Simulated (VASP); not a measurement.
# Shielding tensors and field gradients of GaN

Wanted: the shieldings and field gradients at the nuclei of GaN. The cell is of the wurtzite type, one of the forms listed for this formula, which need not be the common one. The start is a cell from a database of measured crystal structures.

Method: PBE; plane waves and PAW (Ga_d, N), in the first sound run; inputs show where later runs differ, in VASP 6.6.1.

The database entry behind the starting cell differs from later determinations by our own check (about 0.3 % short, ideal inner coordinate), so it need not match the best structure at ambient conditions.

## (1) Starting point

It takes space group P6_3mc (No. 186, hexagonal). Conventional cell: a = 3.180 Å, b = 3.180 Å, c = 5.166 Å, α = 90.00°, β = 90.00°, γ = 120.00°. Ga has 4 N at 1.94 to 1.95 Å nearest. Nearest to N lie 4 Ga at 1.94 to 1.95 Å. Farther neighbours and most contacts between anions are not listed.

As a file:

```cif
data_structure
_symmetry_space_group_name_H-M 'P6_3mc'
_symmetry_Int_Tables_number 186
_cell_length_a 3.1800
_cell_length_b 3.1800
_cell_length_c 5.1660
_cell_angle_alpha 90.000
_cell_angle_beta 90.000
_cell_angle_gamma 120.000
_cell_volume 45.24
loop_
_atom_site_label
_atom_site_type_symbol
_atom_site_symmetry_multiplicity
_atom_site_Wyckoff_symbol
_atom_site_fract_x
_atom_site_fract_y
_atom_site_fract_z
_atom_site_occupancy
Ga1 Ga 2 b 0.66667 0.33333 0.50000 1
N1 N 2 b 0.66667 0.33333 0.87500 1
```

## (2) Ground state

A ground-state run shows first whether the cell has a gap, which the next steps need; its size sets how fine their mesh has to be.

The input, INCAR:

```
SYSTEM = GaN
PREC = Accurate
ENCUT = 520
EDIFF = 1E-07
NELM = 100
ISMEAR = 0
SIGMA = 0.01
LREAL = .FALSE.
ALGO = Normal
GGA = PE
NBANDS = 24
LORBIT = 11
LWAVE = .FALSE.
LCHARG = .FALSE.
KPAR = 8
```

The input, POSCAR:

```
GaN
1.0
    3.1800000000      0.0000000000      0.0000000000
   -1.5900000000      2.7539607840      0.0000000000
    0.0000000000      0.0000000000      5.1660000000
Ga N
2 2
Direct
    0.6666666667      0.3333333333      0.5000000000
    0.3333333333      0.6666666667      0.0000000000
    0.6666666667      0.3333333333      0.8750000000
    0.3333333333      0.6666666667      0.3750000000
```

The input, KPOINTS:

```
Automatic mesh
0
Gamma
7 7 4
0 0 0
```

PAW data sets: Ga_d and N (PBE family, release 64).

Command:

```bash
> mpirun -np 8 vasp_std
```

The program printed:

```text
[banner, memory and clock lines left out]
running    8 mpi-ranks, on    1 nodes
 distrk:  each k-point on    1 cores,    8 groups
 distr:  one band on    1 cores,    1 groups

 POSCAR found type information on POSCAR GaN
 POSCAR found :  2 types and       4 ions
|                                                                             |
|           W    W    AA    RRRRR   N    N  II  N    N   GGGG   !!!           |
|           W    W   A  A   R    R  NN   N  II  NN   N  G    G  !!!           |
|           W    W  A    A  R    R  N N  N  II  N N  N  G       !!!           |
|           W WW W  AAAAAA  RRRRR   N  N N  II  N  N N  G  GGG   !            |
|           WW  WW  A    A  R   R   N   NN  II  N   NN  G    G                |
|           W    W  A    A  R    R  N    N  II  N    N   GGGG   !!!           |
|                                                                             |
|     For optimal performance we recommend to set                             |
|       NCORE = 2 up to number-of-cores-per-socket                            |
|     NCORE specifies how many cores store one orbital (NPAR=cpu/NCORE).      |
|     This setting can greatly improve the performance of VASP for DFT.       |
|     The default, NCORE=1 might be grossly inefficient on modern             |
|     multi-core architectures or massively parallel machines. Do your        |
|     Unfortunately you need to use the default for GW and RPA                |
|     calculations (for HF NCORE is supported but not extensively tested      |
|     yet).                                                                   |
|                                                                             |

 LDA part: xc-table for (Slater+PW92), standard interpolation
 POSCAR, INCAR and KPOINTS ok, starting setup
 FFT: planning ... GRIDC
 FFT: planning ... GRID_SOFT
 FFT: planning ... GRID
 WAVECAR not read
 entering main loop
       N       E                     dE             d eps       ncg     rms          rms(c)
DAV:   1     0.268142846591E+03    0.26814E+03   -0.18390E+04  1280   0.282E+03
DAV:   2     0.276128039720E+01   -0.26538E+03   -0.25327E+03  1304   0.512E+02
DAV:   3    -0.274363480461E+02   -0.30198E+02   -0.29980E+02  1336   0.141E+02
DAV:   4    -0.283204919567E+02   -0.88414E+00   -0.88308E+00  1560   0.271E+01
DAV:   5    -0.283354705482E+02   -0.14979E-01   -0.14976E-01  1336   0.312E+00    0.110E+01
DAV:   6    -0.241751024316E+02    0.41604E+01   -0.12516E+01  1984   0.534E+01    0.306E+00
DAV:   7    -0.242961722977E+02   -0.12107E+00   -0.16711E+00  1200   0.100E+01    0.273E+00
DAV:   8    -0.242935698958E+02    0.26024E-02   -0.19433E-01  1808   0.675E+00    0.787E-01
DAV:   9    -0.242755396617E+02    0.18030E-01   -0.78340E-02  1960   0.478E+00    0.329E-01
DAV:  10    -0.242763812704E+02   -0.84161E-03   -0.45422E-03  1344   0.643E-01    0.112E-01
DAV:  11    -0.242762742982E+02    0.10697E-03   -0.12327E-03  1704   0.626E-01    0.263E-02
DAV:  12    -0.242762868908E+02   -0.12593E-04   -0.13292E-04  1304   0.871E-02    0.166E-02
DAV:  13    -0.242762871339E+02   -0.24311E-06   -0.33951E-05  1760   0.878E-02    0.116E-02
DAV:  14    -0.242762872531E+02   -0.11925E-06   -0.56259E-06  1464   0.237E-02    0.505E-03
DAV:  15    -0.242762872486E+02    0.45447E-08   -0.47526E-07  1448   0.462E-03
   1 F= -.24276287E+02 E0= -.24276287E+02  d E =-.294672E-25
```

The job ended after 8.2 s (8 MPI ranks of AMD EPYC 7R43, shared host; peak memory 1.1 GiB).

The logs omit lines about the potential files and the build; timing stands in the text.

From OUTCAR (step 2):

```text
ion  position               nearest neighbor table
   1  0.667  0.333  0.500-   3 1.94   4 1.95   4 1.95   4 1.95
   2  0.333  0.667  0.000-   4 1.94   3 1.95   3 1.95   3 1.95
   3  0.667  0.333  0.875-   1 1.94   2 1.95   2 1.95   2 1.95
   4  0.333  0.667  0.375-   2 1.94   1 1.95   1 1.95   1 1.95

  LATTYP: Found a hexagonal cell.
 ALAT       =     3.1800000000
 C/A-ratio  =     1.6245283019

 Subroutine GETGRP returns: Found 12 space group operations
 (whereof  6 operations were pure point group operations)

The static configuration has the point symmetry C_3v.
 The point group associated with its full space group is C_6v.

 Found     24 irreducible k-points:

   k-points           NKPTS =     24   k-points in BZ     NKDIM =     24   number of bands    NBANDS=     24

   dimension x,y,z NGX =    24 NGY =   24 NGZ =   40
   dimension x,y,z NGXF=    48 NGYF=   48 NGZF=   80

   ENCUT  =  520.0 eV  38.22 Ry    6.18 a.u.   5.91  5.91  9.61*2*pi/ulx,y,z

   NELECT =      36.0000    total number of electrons

 k-points in reciprocal lattice and weights: Automatic mesh
   0.00000000  0.00000000  0.00000000       0.005
   0.14285714  0.00000000  0.00000000       0.031
   0.28571429 -0.00000000  0.00000000       0.031
   0.42857143  0.00000000  0.00000000       0.031
   0.14285714  0.14285714  0.00000000       0.031
   0.28571429  0.14285714  0.00000000       0.061
   0.42857143  0.14285714  0.00000000       0.031
   0.28571429  0.28571429  0.00000000       0.031
   0.00000000  0.00000000  0.25000000       0.010
[...]
0.42857143  0.14285714  0.50000000       0.031
   0.28571429  0.28571429  0.50000000       0.031

 average (electrostatic) potential at core
       1 -63.3818       2 -63.3818       3 -61.9344       4 -61.9344

 E-fermi :   5.5019

 k-point     1 :       0.0000    0.0000    0.0000
  band No.  band energies     occupation
    ...
     14       4.3693      2.00000
     15       4.3693      2.00000
     16       5.3716      2.00000
     17       5.4319      2.00000
     18       5.4319      2.00000
     19       7.4030      0.00000
     20       9.7297      0.00000
     21      14.6877      0.00000
     22      15.3468      0.00000
     23      15.3468      0.00000
    ...

 k-point     2 :       0.1429    0.0000    0.0000
  band No.  band energies     occupation
    ...
     14       3.0490      2.00000
     15       3.9749      2.00000
     16       4.0385      2.00000
     17       5.1601      2.00000
     18       5.2542      2.00000
     19       8.6505      0.00000
     20      10.7759      0.00000
     21      13.8887      0.00000
     22      14.5178      0.00000
     23      15.8112      0.00000
    ...

 k-point     3 :       0.2857   -0.0000    0.0000
  band No.  band energies     occupation
    ...
     14       0.9225      2.00000
     15       2.0949      2.00000
     16       3.2319      2.00000
     17       4.4619      2.00000
     18       4.8284      2.00000
     19      10.0610      0.00000
     20      11.3425      0.00000
     21      12.5438      0.00000
     22      13.9240      0.00000
     23      15.7324      0.00000
    ...

  Total        1.8484912      1.8484912      2.4581762      0.0000000      0.0000000     -0.0000000
  in kB       65.4619129     65.4619129     87.0531139      0.0000000      0.0000000     -0.0000000
  external PRESSURE =      72.6589799 kB  Pullay stress =       0.0000000 kB

  energy-cutoff  :      520.00
  volume of cell :       45.24
      direct lattice vectors                 reciprocal lattice vectors
     3.180000000  0.000000000  0.000000000     0.314465409  0.181556688  0.000000000
    -1.590000000  2.753960784  0.000000000     0.000000000  0.363113377  0.000000000
     0.000000000  0.000000000  5.166000000     0.000000000  0.000000000  0.193573364

 POSITION                                       TOTAL-FORCE (eV/Angst)
 -----------------------------------------------------------------------------------
      1.59000      0.91799      2.58300         0.000000      0.000000     -0.134613
     -0.00000      1.83597      0.00000        -0.000000      0.000000     -0.134613
      1.59000      0.91799      4.52025         0.000000      0.000000      0.134613
     -0.00000      1.83597      1.93725        -0.000000     -0.000000      0.134613
 -----------------------------------------------------------------------------------
    total drift:                               -0.000001     -0.000001     -0.000233

  FREE ENERGIE OF THE ION-ELECTRON SYSTEM (eV)
  ---------------------------------------------------
  free  energy   TOTEN  =       -24.2762872486 eV

  energy  without entropy=      -24.2762872486  energy(sigma->0) =      -24.27628725

 total charge
# of ion       s       p       d       tot
------------------------------------------
    1        0.789   0.910  10.186  11.885
    2        0.789   0.910  10.186  11.885
    3        1.224   2.531   0.000   3.755
    4        1.224   2.531   0.000   3.755
--------------------------------------------------
tot          4.026   6.882  20.372  31.280

[... 3 further parts left out ...]
```

The gap is read on the k-mesh alone, so it is an upper bound where the band edges lie off the mesh.

A gap read on the k-mesh alone can miss the band edges.

This step gave:

```
free energy (TOTEN)            : -24.28 eV
Fermi energy                   : 5.502 eV
pressure                       : 7.266 GPa
gap on the k-mesh              : 1.971 eV
least direct gap on the k-mesh : 1.971 eV
```

The cell has a gap of 1.97 eV on this mesh and a pressure of +7.3 GPa, which holds the misfit of the given cell and coordinates with this functional, and any error of cutoff, mesh and data sets. Spin-orbit coupling is left out, which can shift or reorder these edges. Forces of up to 0.13 eV/Å remain in these settings.

[end of part 1 of 4]

[Lines on the potential files, build, host, timing and source positions are cut from VASP's logs without a mark.]

[Logs are printed without paths, hosts, clocks, repeated set-up lines and the standing remarks that a program may print on its own settings, such as how far it seeks lower states.]

[Hosts, paths, dates, database ids (printed as entryN), source tags and the programs' standing remarks are cut or masked in the printed files.]
